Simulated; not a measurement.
Method: DFT PBE, scalar-relativistic, plane waves, PAW. Settings: cutoff 420 eV, Γ-centred meshes spaced at most about 0.3 Å⁻¹, and about 0.25 Å⁻¹ or finer for metals (2π included), Gaussian smearing. No spin polarisation in the final relaxations.

Temperature and zero-point effects are left out.

Two relaxed structures of CdHg₃O₄:

A.

Space group P4/mmm (No. 123). a = 3.435 Å, b = 3.435 Å, c = 9.893 Å, α = 90.00°, β = 90.00°, γ = 90.00°
```
atom  site  symmetry       x       y       z
  Cd    1a     4/mmm  0.0000  0.0000  0.0000
  Hg    2h       4mm  0.5000  0.5000  0.2468
  Hg    1b     4/mmm  0.0000  0.0000  0.5000
   O    2g       4mm  0.0000  0.0000  0.2418
   O    1d     4/mmm  0.5000  0.5000  0.5000
   O    1c     4/mmm  0.5000  0.5000  0.0000
```

B.

Space group Pm-3m (No. 221). a = 4.887 Å, b = 4.887 Å, c = 4.887 Å, α = 90.00°, β = 90.00°, γ = 90.00°
```
atom  site  symmetry       x       y       z
  Cd    1b      m-3m  0.5000  0.5000  0.5000
  Hg    3d    4/mm.m  0.5000  0.0000  0.0000
   O    3c    4/mm.m  0.0000  0.5000  0.5000
   O    1a      m-3m  0.0000  0.0000  0.0000
```

**Question.** Which placement of the atoms is lower in energy, and by how much?

**Answer.** They are level within the accuracy (under 1 meV/atom apart). The two share one framework of sites and differ in which element sits where. A has Cd and Hg ordered on rock salt sites, space group P4/mmm (No. 123), 14.6 Å³/atom and no gap on its mesh; B has Cd and Hg ordered on rock salt sites, space group Pm-3m (No. 221), 14.6 Å³/atom and no gap. Counting O atoms around Cd and Hg (those within 1.25 times the shortest such distance or 1.15 times the sum of covalent radii; the shortest distance is added where it is long for a bond), A and B both have Cd 6, Hg 6 from 2.4 Å. Both come from invented guesses.

For metals, differences of a few meV/atom aren't resolved. These runs have no spin–orbit coupling, which can matter for Hg. Cells relaxed within their symmetry can be saddle points.

Cost: of two of the runs behind this (PBE cell relaxation; inputs of 8 atoms), the shorter took 64 s of wall time and the longer 5.2 min, on one thread of Arm Neoverse V1. Launch command: `dft run input.yaml --threads 1 --pin off --max-ram 2560MiB --backend cpu --events-out ev --progress --plain --runs-dir out`. The hosts were shared, so the times are rough. The program was a development build.
